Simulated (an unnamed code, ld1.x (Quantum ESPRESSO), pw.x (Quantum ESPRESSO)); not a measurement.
## Equation-of-state test of one TM potential (Hg)

mercury, norm-conserving Troullier–Martins (Kleinman–Bylander form), made with ld1.x (Quantum ESPRESSO) 7.5 (LDA (PW92), scalar-relativistic). Core [Xe] 4f14, reference 5d10 6s2 6p0. Waves: 6s (bound): rc 2.35 bohr; 6p (bound, empty): rc 3.50 bohr; 5d (bound): rc 2.25 bohr. Local part: all-electron potential smoothed inside 2.50 bohr (lloc = -1). Core correction: none.

Crystal test: bcc Hg in pw.x 7.5, no spin, 13³ k-points, Fermi–Dirac smearing 0.01 Ry, cutoffs 85/340 Ry. The reference is all-electron LAPW (unnamed code) with the same functional, mesh and smearing; V0 and B0 come from Birch–Murnaghan fits to the pressures at five volumes. Errors are pseudo minus all-electron; Δ is the rms difference of the E(V) curves that follow from these fits, minima aligned, over ±6 % about the mean V0. Mesh and smearing are coarse, so the numbers serve the comparison and aren't converged zero-temperature values; the lattice is a test structure that the element need not adopt.

```json
{"V (Å³/atom)": "21.566", "P all-electron (GPa)": "2.58", "P pseudo (GPa)": "2.92"}
{"V (Å³/atom)": "22.133", "P all-electron (GPa)": "1.04", "P pseudo (GPa)": "1.31"}
{"V (Å³/atom)": "22.701", "P all-electron (GPa)": "-0.23", "P pseudo (GPa)": "-0.01"}
{"V (Å³/atom)": "23.269", "P all-electron (GPa)": "-1.28", "P pseudo (GPa)": "-1.11"}
{"V (Å³/atom)": "23.836", "P all-electron (GPa)": "-2.14", "P pseudo (GPa)": "-2.02"}
```

All-electron: a0 = 3.562 Å (V0 = 22.59 Å³/atom), B0 = 47.8 GPa.

Pseudopotential: mean pressure error (GPa): +0.22; a0 (Å): 3.567; a0 error (%): +0.15; B0 error (%): +1.4; Δ (meV/atom): 1.1. The largest radius (3.50 bohr) exceeds half the bond length (2.92 bohr), so the spheres overlap, which is one possible source of error among others.

**Question.** At the middle volume, how do free energy and pressure move when the wave cutoff is lowered (ecutrho kept at four times it)?

**Answer.**

| cutoff (Ry) | shift of F (meV/atom) | shift of P (GPa) |
| --- | --- | --- |
| 38 | +242.5 | -15.06 |
| 51 | +17.5 | +0.04 |
| 68 | +6.1 | -0.16 |

The run at the middle volume (84 k-points, 7 iterations) took about 27 s on one core of a shared host (Neoverse-V1, 32 threads, 247 GiB, load 30).
